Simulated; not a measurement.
AlGaN2 (ordering on wurtzite) under strain

AlGaN2, ordered on the wurtzite lattice (P3m1) with 4 atoms a cell, relaxed with r2SCAN. The symmetry is P3m1 (No. 156, trigonal); conventional cell a = 3.143 Å, c = 5.093 Å, 10.90 Å³ an atom. Al is surrounded by 4 N at 1.89–1.90 Å; Ga is surrounded by 4 N at 1.93–1.96 Å; N is surrounded by 1 Al at 1.89 Å and 3 Ga at 1.93 Å; N is surrounded by 3 Al at 1.90 Å and 1 Ga at 1.96 Å.

The axes x, y and z are those of this cell:
```yaml
crystal:
  lattice:
    - [3.14343, 0.00000, 0.00000]
    - [-1.57171, 2.72229, 0.00000]
    - [0.00000, 0.00000, 5.09298]
  atoms:
    - { symbol: Al, position: [0.33333, 0.66667, 0.99727] }
    - { symbol: Ga, position: [0.66667, 0.33333, 0.49927] }
    - { symbol: N, position: [0.33333, 0.66667, 0.36903] }
    - { symbol: N, position: [0.66667, 0.33333, 0.88442] }
```

Unstrained: With PBE the gap is 2.895 eV and direct, at Γ. The r2SCAN gap is direct at Γ: 3.395 eV. With HSE06 the gap is 4.211 eV and direct, at Γ. Meshes: PBE 12×12×6, r2SCAN 12×12×6, HSE06 6×6×4. Strains are changes of length per length, and xy shears are angles. After each strain the atoms were relaxed again with r2SCAN within the symmetry that the strain leaves, so tilts or polar shifts that break it weren't tested; points keep the names that they have in the unstrained zone. All values are calculated for a non-magnetic cell, which may be hypothetical.

Changes of the least gap in eV (an overlap counts as a negative gap):
```csv
strain,volume change (%),space group,PBE,r2SCAN,HSE06,"energy rise, r2SCAN (meV/atom)"
isotropic -3.97 % on every length,-11.4,P3m1,+0.880,+0.923,+0.990,111.6
"xy shear, engineering strain (angle) -3.53 %",0.0,P1,-0.127,-0.130,-0.126,5.3
```

Isotropic -3.97 % on every length. HSE06: the gap goes from 4.211 to 5.201 eV (+0.990 eV); with r2SCAN the top three valence levels at Γ, grouped 2+1 from the top over 127 meV, become 2+1 over 198 meV. Stress change with r2SCAN, compression positive: xx +32.04, yy +32.04, zz +31.16 GPa. For HSE06, dE_g/d ln V = -8.1 eV over this step.

Xy shear, engineering strain (angle) -3.53 %. HSE06: the gap goes from 4.211 to 4.085 eV (-0.126 eV); with r2SCAN the top three valence levels at Γ, grouped 2+1 from the top over 127 meV, become 1+1+1 over 260 meV. Stress change with r2SCAN, compression positive: xx -0.15, yy +0.24, zz -0.07, xy +4.40, xz +0.07 GPa.

The meshes of the hybrids are coarse, so their gaps aren't converged to the digits shown.

The splittings at Γ are without spin-orbit coupling, which regroups them where it is of like size or larger.

Wall time of the runs with 4 atoms in the input: PBE single point (2 runs), 2.6 to 11 s each on 4 threads; PBE band structure, 11 s on 2 threads; r2SCAN single point (3 runs), 5.9 to 25 s each on 2 to 4 threads; r2SCAN relaxation, 48 s on 2 threads; HSE06 single point (3 runs), 27 to 99 s each on 2 to 4 threads; PBE relaxation, 68 s on 2 threads. They ran on Arm Neoverse N1 (where recorded). Launch command of the longest: `dft run input.yaml --threads 2 --pin off --max-ram 2211MiB --backend cpu --events-out ev --progress --plain --runs-dir out`. Each time covers all that its run computed. Some hosts were shared, and the program was a development build.
